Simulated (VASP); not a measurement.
A run of VASP 6.6.1:

INCAR

```
SYSTEM = InGaAs2
PREC     = Accurate       ! precision mode
ENCUT    = 520            ! plane-wave cutoff, eV
EDIFF    = 1E-6           ! SCF threshold, eV
ISMEAR   = 0              ! smearing method
SIGMA    = 0.03           ! smearing width, eV
LREAL    = .False.        ! projectors in reciprocal space
LASPH    = .True.         ! aspherical terms in the spheres
NELM     = 100            ! most SCF steps
ALGO     = Fast           ! electronic algorithm
ISIF     = 3              ! what is computed and relaxed
LWAVE    = .False.        ! write WAVECAR
LCHARG   = .False.        ! write CHGCAR
GGA      = CA             ! functional
IBRION   = 2              ! ionic algorithm
NSW      = 40             ! ionic steps
EDIFFG   = -0.005         ! ionic threshold
```

File KPOINTS:

```
Automatic mesh
0
Gamma
  4 4 4
  0 0 0
```

Contents of POSCAR:

```
InGaAs2
1.0
    0.0000000000      5.8600000000      5.8600000000
    5.8600000000      0.0000000000      5.8600000000
    5.8600000000      5.8600000000      0.0000000000
In Ga As
4 4 8
Direct
    0.0000000000      0.0000000000      0.0000000000
    0.0000000000      0.5000000000      0.0000000000
    0.5000000000      0.0000000000      0.0000000000
    0.5000000000      0.5000000000      0.5000000000
    0.0000000000      0.0000000000      0.5000000000
    0.0000000000      0.5000000000      0.5000000000
    0.5000000000      0.0000000000      0.5000000000
    0.5000000000      0.5000000000      0.0000000000
    0.1250000000      0.1250000000      0.1250000000
    0.1250000000      0.1250000000      0.6250000000
    0.1250000000      0.6250000000      0.1250000000
    0.1250000000      0.6250000000      0.6250000000
    0.6250000000      0.1250000000      0.1250000000
    0.6250000000      0.1250000000      0.6250000000
    0.6250000000      0.6250000000      0.1250000000
    0.6250000000      0.6250000000      0.6250000000
```

Potentials or basis: VASP PAW LDA potentials, release 64 (In_d, Ga_d, As).

Run with:

```sh
$ cat potpaw_LDA.64/In_d/POTCAR potpaw_LDA.64/Ga_d/POTCAR potpaw_LDA.64/As/POTCAR > POTCAR
$ mpirun -np 1 vasp_std > vasp.out
```

Hardware: 1 thread of Intel(R) Xeon(R) 6975P-C (Granite Rapids) (shared host).

Question: How long does it take, and how much memory?

Answer: Wall time 100 min on 1 thread of Intel(R) Xeon(R) 6975P-C (Granite Rapids), with other jobs on the host, peak memory 0.73 GiB. Counts: scf iterations 139, k points 18, ion steps 14.
